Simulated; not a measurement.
**Structure relaxation of Al3GaN4**

The calculation used an electronic-structure code, DFT PBE, scalar-relativistic, plane waves, PAW. Cutoff 420 eV, Γ-centred k mesh, Gaussian smearing, no spin polarisation in the final step.

The start puts Al3GaN4 on the sites of a reported BaMg4Si3 cell (P4/mmm, No. 123), with Ga in place of Ba, Al in place of Si, N in place of Mg, at a guessed volume.

```
Al Ga N
1.0
     3.65000    0.00000    0.00000
     0.00000    3.65000    0.00000
     0.00000    0.00000    6.81877
Al Ga N
3 1 4
Direct
  0.00000 0.00000 0.50000
  0.50000 0.50000 0.14270
  0.50000 0.50000 0.85730
  0.00000 0.00000 0.00000
  0.00000 0.50000 0.31760
  0.50000 0.00000 0.31760
  0.00000 0.50000 0.68240
  0.50000 0.00000 0.68240
```

Cell and atoms relax at zero pressure; the relaxation can't lower the symmetry of the start. After a coarse first stage the cell is made exact in the group found at 0.06 Å.

Formation energies are uncorrected and refer to the elements' standard structures at the same level (N₂ as a molecule).

(1) Describe the relaxed structure.

(2) What are its volume, energy, density and gap?

## Answers

(1) It keeps P4/mmm (No. 123), but not the shape of the type it started on. Conventional cell: a = 3.745 Å, c = 6.064 Å. Around Al on Wyckoff site b (1 atom of the primitive cell) lie 8 N at 2.33 Å; Al on Wyckoff site h (2 atoms of the primitive cell) has 4 N at 1.88 Å; Ga has 8 N at 2.49 Å; around N lie 2 Al at 1.88 Å.

Space group P4/mmm (No. 123). a = 3.745 Å, b = 3.745 Å, c = 6.064 Å, α = 90.00°, β = 90.00°, γ = 90.00°
```json
{"atom": "Al", "site": "1b", "symmetry": "4/mmm", "x": "0.0000", "y": "0.0000", "z": "0.5000"}
{"atom": "Al", "site": "2h", "symmetry": "4mm", "x": "0.5000", "y": "0.5000", "z": "0.2543"}
{"atom": "Ga", "site": "1a", "symmetry": "4/mmm", "x": "0.0000", "y": "0.0000", "z": "0.0000"}
{"atom": "N", "site": "4i", "symmetry": "2mm.", "x": "0.0000", "y": "0.5000", "z": "0.2714"}
```

(2) The volume per atom is 10.63 Å³. The density is 4.04 g/cm³ and the energy over the elements is 0.11 eV/atom. The gap on the 10×10×6 mesh is 0 eV (a metal).

The final run used a 10×10×6 mesh on its 8-atom cell and 0.10 eV smearing. The k mesh leaves about 4 meV/atom of noise in metals. Symmetry constrained the relaxation, so the result can be a saddle point. The steps took roughly 100 core-seconds in all.

Cost: 3 runs of about 1.7 core-minutes in all, on Arm Neoverse V2 (shared hosts).